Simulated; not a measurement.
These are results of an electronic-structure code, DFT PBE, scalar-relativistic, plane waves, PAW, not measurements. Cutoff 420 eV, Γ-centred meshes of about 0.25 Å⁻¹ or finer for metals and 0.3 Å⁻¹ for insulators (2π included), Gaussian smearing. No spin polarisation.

Temperature and zero-point effects are left out.

Two forms of HfIn4SiO6 were relaxed alike.

A.

```cif
data_structure
_symmetry_space_group_name_H-M 'Cm'
_symmetry_Int_Tables_number 8
_cell_length_a 6.4606
_cell_length_b 11.1554
_cell_length_c 6.4937
_cell_angle_alpha 90.000
_cell_angle_beta 103.709
_cell_angle_gamma 90.000
_cell_volume 454.67
loop_
_atom_site_label
_atom_site_type_symbol
_atom_site_symmetry_multiplicity
_atom_site_Wyckoff_symbol
_atom_site_fract_x
_atom_site_fract_y
_atom_site_fract_z
_atom_site_occupancy
Hf1 Hf 2 a 0.10178 0.00000 0.00912 1
In1 In 4 b 0.63713 0.84491 0.00818 1
In2 In 4 b 0.38227 0.83756 0.48398 1
Si1 Si 2 a 0.85433 0.00000 0.44523 1
O1 O 4 b 0.71161 0.87661 0.38104 1
O2 O 2 a 0.02899 0.00000 0.29500 1
O3 O 2 a 0.97920 0.00000 0.69555 1
O4 O 4 b 0.28683 0.85831 0.07435 1
```

B.

```cif
data_structure
_symmetry_space_group_name_H-M 'P312'
_symmetry_Int_Tables_number 149
_cell_length_a 5.2774
_cell_length_b 5.2774
_cell_length_c 10.5591
_cell_angle_alpha 90.000
_cell_angle_beta 90.000
_cell_angle_gamma 120.000
_cell_volume 254.68
loop_
_atom_site_label
_atom_site_type_symbol
_atom_site_symmetry_multiplicity
_atom_site_Wyckoff_symbol
_atom_site_fract_x
_atom_site_fract_y
_atom_site_fract_z
_atom_site_occupancy
Hf1 Hf 1 a 0.00000 0.00000 0.00000 1
In1 In 2 h 0.33333 0.66667 0.30446 1
In2 In 2 i 0.66667 0.33333 0.78919 1
Si1 Si 1 c 0.33333 0.66667 0.00000 1
O1 O 6 l 0.30634 0.37162 0.89972 1
```

Question: Which would you expect to be lower, and how large is the difference?

Answer: B is lower, by 15 meV/atom. A has space group Cm (No. 8), 18.9 Å³/atom and a gap of 0.56 eV on its mesh; B has space group P312 (No. 149), 21.2 Å³/atom and a gap of 0.04 eV. Counting O atoms around Hf, In and Si (those within 1.25 times the shortest such distance or 1.15 times the sum of covalent radii; a plus sign parts nearer from farther groups; the shortest distance is added where it is long for a bond; a slash parts the counts of unlike sites), A has Hf 4, In 3/3+1, Si 4 and B has Hf 6, In 3/3 from 2.6 Å, Si 6. Both come from trial cells of a structure search, whose lowest cell (P1, 19.3 Å³/atom) lies 21 meV/atom below the lower of the two.

No dispersion correction is applied, so the spacing and binding between layers, chains or molecules are poorly described (P312), and this can change margins and order among such cells. Spin–orbit coupling, which can matter for Hf, is left out. Kohn–Sham gaps at this level usually fall short of measured ones. Small gaps are read on the mesh alone, and bands can cross between its points. With atoms moved at random, A (by 36 meV/atom) and B (by 11 meV/atom) fell into a lower structure. Some candidate types were left out of the draw beforehand, so a known form may be missing.

Wall time of the runs, where recorded: PBE cell relaxation (3 runs, 12 atoms), 43 s to 3.9 min each on 3 to 5 threads; PBE phonon run, 13 min on 12 threads. They ran on Intel Xeon Platinum 8488C (Sapphire Rapids). Launch command of the longest: `dft run input.yaml --threads 12 --pin off --max-ram 43008MiB --backend cpu --events-out ev --progress --plain --runs-dir out`. Each time covers all that its run computed. The hosts were shared, so the times are rough. The program was a development build.
